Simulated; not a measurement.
A run of the program:

Contents of input.yaml:

```yaml
crystal:
  lattice:
    - [2.54357796, -1.55926388, 0.0]
    - [2.54357796, 1.55926388, 0.0]
    - [-0.00250418, 0.0, 3.58697831]
  atoms:
    - { symbol: Ni, position: [0.0, 0.0, 0.0], spin: 0.58 }
    - { symbol: F, position: [0.6879, 0.6879, 0.2889] }
    - { symbol: F, position: [0.3121, 0.3121, 0.7111] }
hamiltonian:
  xc: r2scan
  pseudopotentials: { kind: paw }
  hubbard: { sites: [{ species: Ni, l: d, u_eff: 2.0 }] }
magnetization:
  spin_polarized: true
kpoints:
  mp_grid: { grid: [7, 7, 5] }
scf:
  occupations: { method: gaussian, width: 0.05 }
output:
  forces: true
  stress: true
  eigenvalues: true
```

Potentials or basis: built-in PAW.

Command:

```bash
$ dft run input.yaml --threads 2 --pin off --max-ram 5632MiB --backend cpu --events-out ev --progress --plain --runs-dir out
```

Hardware: 2 threads of Arm Neoverse V2, with other jobs on the host.

Q: Estimate the wall time of this run.

A: Run time: 18 s on 2 threads of Arm Neoverse V2, with other jobs on the host, peak memory 0.62 GiB. Counts: scf iterations 21, plane waves 745, k points 72, bands 21.
